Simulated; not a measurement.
The elements of this relaxed trial crystal are hidden behind letters.

```
lattice vectors (Å)
   4.8915    2.8241    3.5654
  -4.8915    2.8241    3.5654
   0.0000   -5.6482    3.5654
fractional positions
X 0.5000 0.5000 0.5000
Z 0.5000 0.5000 0.0000
Z 0.0000 0.5000 0.5000
Z 0.5000 0.0000 0.5000
Z 0.0000 0.0000 0.0000
Q 0.7265 0.7265 0.7265
Q 0.2735 0.2735 0.2735
```

All numbers below come from DFT PBE, scalar-relativistic, plane waves, PAW. Plane waves to 420 eV, a 6×6×6 mesh through Γ for the 7-atom cell and 0.10 eV Gaussian smearing; no spin polarisation.

- Space group: R-3m (No. 166)
- Conventional cell: a = 9.783 Å, c = 10.696 Å
- Volume per atom: 42.22 Å³
- Density: 2.37 g/cm³
- Energy over the elements: −0.91 eV/atom
- Gap on the 6×6×6 mesh of the 7-atom cell: 0 eV (a metal)

Energies are uncorrected and count from the elements' standard states at the same level.

Q: X is an s-block element of period 2, Z is an s-block element of period 5 and Q is a p-block element of period 3. Which elements are they?

A: X = Li, Z = Sr, Q = S, so the formula is Sr4LiS2. Density times volume gives a mean mass of 2.37 × 42.22/1.6605 = 60.3 u per atom, and this set has 60.2 u. Around Li lie 2 S at 2.42 Å and 6 Sr at 3.34 Å; around Sr on a site of symmetry 2/m lie 2 S at 2.90 Å and 2 Li at 3.34 Å; around S lie 1 Li at 2.42 Å and 4 Sr at 2.90–2.93 Å; 1 more site not described. Other sets within the hints have nearly the same mass, so mass alone doesn't settle it; this one was computed.

An odd number of electrons in the primitive cell allows no gap without spin; a larger cell or a magnetic state could open one. A structure relaxed within its symmetry needn't be a true minimum. Another cell of the same search, in R3m, lies 233 meV/atom lower, so this cell isn't the stable form at this level.

Time and hardware: 3 of the runs behind this (PBE cell relaxation; inputs of 7 atoms) took 47 s to 9.4 min of wall time each, on one thread of Intel Xeon Platinum 8375C (Ice Lake). Launch command: `dft run input.yaml --threads 1 --pin off --max-ram 2560MiB --backend cpu --events-out ev --progress --plain --runs-dir out`. The hosts were shared, and the program was a development build.
